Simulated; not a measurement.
An input:

```yaml
crystal:
  lattice:
    - [3.4663174348, 0.0, 0.0]
    - [-1.7331587174, 3.0019189561, 0.0]
    - [0.0, 0.0, 5.6967149477]
  atoms:
    - { symbol: Tm, position: [0.3333333333, 0.6666666667, 0.25], spin: 1.17 }
    - { symbol: Tm, position: [0.6666666667, 0.3333333333, 0.75], spin: 1.17 }
hamiltonian:
  xc: lda
  pseudopotentials:
    kind: paw
    paw:
      Tm: "pseudopotentials/Tm.paw"
basis:
  ecutwfc: 420
  fft_grid_basis: typed
kpoints:
  mp_grid: { grid: [14, 14, 8], shift: [0, 0, 0] }
magnetization:
  spin_polarized: true
scf:
  occupations: { method: fermi_dirac, width: 0.05 }
output:
  stress: true
```

Output

```
Warning: the record states the generating functional pbe (its physics header spells it `PBE`), which answers neither for hamiltonian.xc's functional nor for the lda family's — results may be inconsistent (PPs are generated against a specific XC)
Warning: where this run starts from atoms, the 4f shell of Tm (site 0, from 0) starts with a moment of 1.50 μB, by Hund's first rule and in the place of the 1.17 μB that the deck gives it, the electrons of either spin spread evenly over its orbitals. The first iterations hold it so, then one of them chooses the order of the orbitals in the run's own bands; that SCF has its whole band count from the start. From atoms the spins of two such shells start parallel, and a state with them opposed can lie lower; the other sense is tried behind the close alone, where the run goes by scf.lower_state_search: standard or full and nothing bars that. To start from spheres of the given moment, with no order chosen, type scf.initial_density.shell_occupations: []
Warning: where this run starts from atoms, the 4f shell of Tm (site 1, from 0) starts with a moment of 1.50 μB, by Hund's first rule and in the place of the 1.17 μB that the deck gives it, the electrons of either spin spread evenly over its orbitals. The first iterations hold it so, then one of them chooses the order of the orbitals in the run's own bands; that SCF has its whole band count from the start. From atoms the spins of two such shells start parallel, and a state with them opposed can lie lower; the other sense is tried behind the close alone, where the run goes by scf.lower_state_search: standard or full and nothing bars that. To start from spheres of the given moment, with no order chosen, type scf.initial_density.shell_occupations: []
Engine: dft, x86_64-unknown-linux-gnu
Pseudopotentials: kind: paw
Pseudopotential: Tm, paw, valence charge 23, recommended cutoff 420 eV (normal) 
Functional definition: SPW92
  exchange = slater_x
  correlation = pw_c
Crystal: 2 atoms, lattice volume = 59.278 Å³
Basis set: ecut = 420 eV, 1129 PW (Γ)
Bands: 30, of which v1, the nominal top of the filled ones, is band 23 counted from 1 (22 counted from 0)
Symmetry: 24 space group operations
Space group: P63/mmc (ITA 194), of the structure as read, at distance tolerance 3.9e-5 Å
Magnetic group: BNS 194.263 (UNI 1493), of the structure as read, at distance tolerance 3.9e-5 Å
k-points: 120 of 1568
Non-local potential: Tm, projectors of the file, l = 0: 3, l = 1: 2, l = 2: 2, l = 3: 3
PAW form: soft (Blöchl's): semilocal exchange-correlation on the pseudo side does not see the compensation charge
PAW frozen core: Tm, regenerated for the run's functional, and the local potential with it (the file was generated under x = pbe(κ = 0.804, μ = 0.2195149727645171), c = pbe(β = 0.06672455060314922))
PAW one-centre angular grid: Tm, 590 points (default); XC on 64 Gauss nodes
Initial density: superposition of atomic densities (chi_scale 0.1, normalization cell)
Initial wavefunctions: pseudopotential atomic-orbital guess
Functional: x = slater, c = lda
iter 1 solved again at ethr=5.16e-4 eV; its pass at ethr=3.10e-3 eV (dr2=2.37e-1 eV) is discarded
SCF iter   1: F=—  HF=-25364.505629 eV  |F-HF|=—  |Δ(HF+E_count)|=         —  Δρ=2.46e-2 (↑2.46e-2 ↓4.87e-3)  dr2=2.68e-1  dr2_m=9.06e-2  M=2.589 μB ∫|m|=2.769 μB  β_m=0.30  ethr=5.16e-4  ⟨swp⟩=1.9  Hψ=44811  notcnv=0
spin=Collinear: Kerker preconditioning applied to the charge; magnetization (m = ρ↑ − ρ↓) channel mixes plain (no charge-response kernel on spin).
SCF iter   2: F=—  HF=-25364.582668 eV  |F-HF|=—  |Δ(HF+E_count)|=   7.70e-2  Δρ=1.49e-2 (↑1.49e-2 ↓7.06e-3)  dr2=6.28e-2  dr2_m=6.07e-2  M=2.541 μB ∫|m|=2.750 μB  β_m=0.49  ethr=5.16e-4  ⟨swp⟩=3.0  Hψ=13324  notcnv=0
SCF iter   3: F=—  HF=-25364.512796 eV  |F-HF|=—  |Δ(HF+E_count)|=   6.99e-2  Δρ=8.91e-3 (↑8.91e-3 ↓2.72e-3)  dr2=3.66e-2  dr2_m=1.54e-2  M=2.467 μB ∫|m|=2.744 μB  β_m=0.50  ethr=1.36e-4  ⟨swp⟩=2.9  Hψ=15150  notcnv=0  defer=92
SCF iter   4: F=—  HF=-25364.679940 eV  |F-HF|=—  |Δ(HF+E_count)|=   1.67e-1  Δρ=6.17e-3 (↑1.28e-3 ↓6.17e-3)  dr2=1.39e-2  dr2_m=4.47e-3  M=2.382 μB ∫|m|=2.706 μB  β_m=0.75  ethr=7.95e-5  ⟨swp⟩=2.9  Hψ=14275  notcnv=0  defer=92
SCF iter   5: F=—  HF=-25364.684375 eV  |F-HF|=—  |Δ(HF+E_count)|=   4.43e-3  Δρ=6.83e-3 (↑9.49e-4 ↓6.83e-3)  dr2=2.03e-2  dr2_m=5.33e-3  M=2.332 μB ∫|m|=2.661 μB  β_m=0.29  ethr=3.02e-5  ⟨swp⟩=2.4  Hψ=14805  notcnv=0  defer=92
SCF iter   6: F=—  HF=-25364.544122 eV  |F-HF|=—  |Δ(HF+E_count)|=   1.40e-1  Δρ=2.32e-3 (↑9.68e-4 ↓2.32e-3)  dr2=8.05e-4  dr2_m=1.27e-3  M=2.316 μB ∫|m|=2.634 μB  β_m=0.72  ethr=3.02e-5  ⟨swp⟩=2.8  Hψ=14893  notcnv=0  defer=120
```

The calculation hadn't finished when its time ran out.

The f occupation was not exhaustively searched.

Run time: the run behind this (2 atoms in its input) was stopped at its time limit after 16 min of wall time on 4 threads (processor not recorded). The program was a development build.
